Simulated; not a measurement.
Theory: DFT PBE, scalar-relativistic, plane waves, PAW. The screen uses 420 eV, coarse Γ-centred meshes (up to 0.6 Å⁻¹ on the start cell), Gaussian smearing of 0.2 eV, tolerances of 0.08 eV/Å and 0.8 GPa and 16 steps at most, with the symmetry of each start kept. No spin polarisation. Energies are free energies per atom, good to about 0.1 eV/atom between metallic cells, end volumes are rough, and groups of ends are read at 0.1 Å.

Two trial cells of AlCu₆, not yet relaxed:

A.

```cif
data_structure
_symmetry_space_group_name_H-M 'P6/mmm'
_symmetry_Int_Tables_number 191
_cell_length_a 5.5794
_cell_length_b 5.5794
_cell_length_c 4.0338
_cell_angle_alpha 90.000
_cell_angle_beta 90.000
_cell_angle_gamma 120.000
_cell_volume 108.75
loop_
_atom_site_label
_atom_site_type_symbol
_atom_site_symmetry_multiplicity
_atom_site_Wyckoff_symbol
_atom_site_fract_x
_atom_site_fract_y
_atom_site_fract_z
_atom_site_occupancy
Al1 Al 1 b 0.00000 0.00000 0.50000 1
Cu1 Cu 6 l 0.22221 0.44443 0.00000 1
```

B.

```cif
data_structure
_symmetry_space_group_name_H-M 'Pm-3m'
_symmetry_Int_Tables_number 221
_cell_length_a 4.5614
_cell_length_b 4.5614
_cell_length_c 4.5614
_cell_angle_alpha 90.000
_cell_angle_beta 90.000
_cell_angle_gamma 90.000
_cell_volume 94.91
loop_
_atom_site_label
_atom_site_type_symbol
_atom_site_symmetry_multiplicity
_atom_site_Wyckoff_symbol
_atom_site_fract_x
_atom_site_fract_y
_atom_site_fract_z
_atom_site_occupancy
Al1 Al 1 b 0.50000 0.50000 0.50000 1
Cu1 Cu 3 c 0.00000 0.50000 0.50000 1
Cu2 Cu 3 d 0.50000 0.00000 0.00000 1
```

Question: Which is lower as given, and which after relaxing?

Answer: As given, B is lower by 1.54 eV/atom. Relaxed, A is lower by 0.31 eV/atom, so the order turns round. A goes from P6/mmm at 15.5 Å³/atom to P6/mmm at 13.6 Å³/atom and gains 1.93 eV/atom. B goes from Pm-3m at 13.6 Å³/atom to Pm-3m at 15.5 Å³/atom and gains 0.09 eV/atom. The closest pair in A goes from Cu–Cu at 1.86 Å to Cu–Cu at 2.42 Å. The closest pair in B goes from Al–Cu and Cu–Cu at 2.28 Å to Al–Cu and Cu–Cu at 2.39 Å. At the end: counting all near atoms (those within 1.25 times the shortest distance at each site; a slash parts the counts of unlike sites), A has Al 14, Cu 8 and B has Al 6, Cu 4/6. The lowest end among all the guesses of this search lies 0.29 eV/atom under the better of the two.

Of two of the runs behind this (PBE cell relaxation; inputs of 7 atoms), the shorter took 14 s of wall time and the longer 46 s, on one thread of Intel Xeon 6975P-C (Granite Rapids). Launch command: `dft run input.yaml --threads 1 --pin off --max-ram 2560MiB --backend cpu --events-out ev --progress --plain --runs-dir out`. The hosts were shared with other jobs. The program was a development build.
